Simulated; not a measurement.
All numbers below come from DFT PBE, scalar-relativistic, plane waves, PAW. All cells share a 420 eV cutoff and Γ-centred k meshes spaced at most about 0.3 Å⁻¹ (about 0.25 or finer for metals, 2π included). No spin polarisation.

Temperature and zero-point effects are left out.

Task: Which of these relaxed structures of Ge2SbO4 is the lowest in energy?
A.

```xyz
7
Lattice="6.1062 -1.4740 0.0000 6.1062 1.4740 0.0000 -2.1639 0.0000 5.6147" Properties=species:S:1:pos:R:3 pbc="T T T"
Ge    3.0306    0.0000    1.1960
Ge    0.0242    0.0000    0.1210
Sb    7.4074    0.0000    3.2109
O    10.2054    0.0000    0.6859
O    -0.3123    0.0000    5.4288
O     6.2462    0.0000    1.5305
O     3.5441    0.0000    4.6712
```

B.

```xyz
7
Lattice="2.9547 0.0000 0.0000 -1.4773 2.5588 0.0000 0.0000 0.0000 16.2447" Properties=species:S:1:pos:R:3 pbc="T T T"
Ge    0.0000    1.7059    5.2263
Ge    1.4773    0.8529   11.0184
Sb    0.0000    0.0000    0.0000
O     1.4773    0.8529    4.2598
O     0.0000    0.0000    6.1827
O     0.0000    0.0000   10.0620
O     0.0000    1.7059   11.9849
```

Result: B. The other, A, lies 47 meV/atom higher. Forms: B P-3m1; A Cm. Counting O atoms around Ge and Sb (those within 1.25 times the shortest such distance or 1.15 times the sum of covalent radii, 1.27 where that leaves under three; a plus sign parts nearer from farther groups; the shortest distance is added where it exceeds 1.18 times the sum of covalent radii; a slash parts the counts of unlike sites): B has Ge 6, Sb 6+6 from 4.6 Å; A has Ge 3/3+3, Sb 1. B holds Sb–Sb nets (shortest 2.95 Å); A holds Sb–Sb chains (shortest 2.95 Å). Both come from invented guesses.

Weakly bound directions are ill-defined at this level, which has no dispersion term (P-3m1, Cm), and this can change margins and order among such cells. These runs have no spin–orbit coupling, which can matter for Sb. In P-3m1, Cm an odd number of electrons in the primitive cell allows no gap without spin; a larger cell or a magnetic state could open one. A magnetic state wasn't ruled out in cells without spin, among them P-3m1, Cm. Cells relaxed within their symmetry can be saddle points. Some structure types and database cells were kept out of the candidates from the start, so a known form may be missing.
